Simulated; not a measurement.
## Property card of a ZrSeS sheet

The structure comes from a generated guess, relaxed at this level; another structure or a mixture of phases may lie lower.

Method: DFT PBE, scalar-relativistic, plane waves, PAW. Cutoff 420 eV; k points 12×12×1 on the computed 3-atom cell (Γ-centred); Gaussian smearing, width 0.02 eV; no spin polarisation.

Only a and b repeat, and vacuum parts the sheet from its images along c.

```
CELL_PARAMETERS angstrom
3.74110 0.00000 0.00000
-1.87055 3.23989 0.00000
0.00000 0.00000 29.63202
ATOMIC_POSITIONS crystal
Zr 0.00000 0.00000 0.28301
Se 0.66667 0.33333 0.33833
S 0.33333 0.66667 0.23617
```

The zero of energy is the elements' standard structures at the same level; no fitted shifts are applied.

```json
{"Layer group": "p3m1 (No. 69)", "In-plane cell": "a = 3.741 Å, b = 3.741 Å, γ = 120.0°", "Area per atom": "4.04 Å²", "Thickness between the outermost nuclei": "3.03 Å", "Formation energy": "−1.462 eV/atom", "Band gap over mesh and path": "0.74 eV", "Löwdin character of the top 1 eV of the valence band": "Se 4p 58 %, S 3p 30 %, Zr 4d 10 %", "Löwdin character of the lowest 1 eV of the conduction band": "Zr 4d 76 %, S 3p 10 %, Se 4p 9 %", "Bader charges (e)": "Zr1 2.00, Se2 -0.93, S3 -1.07"}
```

Levels along Γ–M–K–Γ, in eV from a zero inside the gap, sorted by energy at each point. Points in fractions of the primitive reciprocal vectors: Γ (0.000 0.000 0.000), M (0.500 0.000 0.000), K (0.333 0.333 0.000).
```tsv
point	k (1/Å, with 2π)	band 14	band 15	band 16	band 17	band 18	band 19	band 20
Γ	0.000	-3.20	-1.48	-0.37	-0.37	0.90	0.90	1.70
-	0.485	-3.01	-2.76	-1.25	-1.11	0.70	2.02	2.32
M	0.970	-3.04	-2.88	-1.80	-1.38	0.37	2.46	2.74
-	1.250	-2.99	-2.70	-2.28	-1.86	1.06	2.36	2.53
K	1.530	-3.65	-2.53	-2.32	-2.26	1.61	2.12	2.40
-	2.089	-3.23	-2.64	-1.88	-1.14	1.22	1.64	2.60
Γ	2.649	-3.20	-1.48	-0.37	-0.37	0.90	0.90	1.70
```

The last run used a 12×12×1 mesh for its 3-atom cell and Gaussian smearing of 0.02 eV. Kohn–Sham gaps at this level usually fall short of measured ones. The reference forms of S and Se are held partly by dispersion forces, which this level lacks.

One of the runs behind this, the PBE single point (3 atoms in its input), took 93 s of wall time on one thread of Arm Neoverse V1, with a peak memory of 0.61 GiB. Launch command: `dft run input.yaml --threads 1 --pin off --max-ram 2048MiB --backend cpu --events-out ev --progress --plain --runs-dir out`. The host was shared with other jobs. The program was a development build.
